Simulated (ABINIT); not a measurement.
Crystal: PrTe.

```
CELL_PARAMETERS angstrom
0.00000 3.15860 3.15860
3.15860 0.00000 3.15860
3.15860 3.15860 0.00000
ATOMIC_POSITIONS crystal
Pr 0.50000 0.50000 0.50000
Te 0.00000 0.00000 0.00000
```

The cell comes from a database or a generator and needn't be the stable form of this composition.

Base run:

```yaml
Program: ABINIT 10.8.3 (patched build)
Functional: PBEsol
Potentials_or_basis: unnamed-code PAW PBE default generated set, frozen core
Cutoff: 419 eV
k_mesh: 5 × 5 × 5
Occupations: gaussian, width 0.05 eV
Spin: collinear spin, ferromagnetic start
Starting_moments: "[2.0, 0.0] μB"
Hubbard_terms: Pr f U = 6 eV
```

Its results: band gap on the k mesh none (metal or under the smearing width); pressure -0.2 GPa; net moment 2.35 μB per cell; site moments Pr +2.21; Te -0.03 μB.

Task: The run is repeated on the same cell with these changes: functional from PBEsol to PBE; hubbard terms from Pr f U = 6 eV to Pr f U = 4 eV. What comes out?

Result: Band gap on the k mesh none (metal or under the smearing width); pressure 5.3 GPa; net moment 2.72 μB per cell; site moments Pr +2.52; Te -0.04 μB.

Several settings changed at once, so the effect can't be laid on one alone.

Caveats: the magnetic or orbital state may not be the lowest; spin-orbit coupling is left out, which moves the levels of the heavy elements; the PAW data sets were made with another functional, which shifts forces and pressure a little (some runs).

Wall times with 2 atoms in the input: PBE+U single point, 84 s; PBEsol+U single point, 3.6 min. They ran on one thread of Arm Neoverse V2. Launch command: `abinit run.abi > log 2>&1`. This isn't a like-for-like benchmark. The hosts were shared with other jobs, which can slow a run.
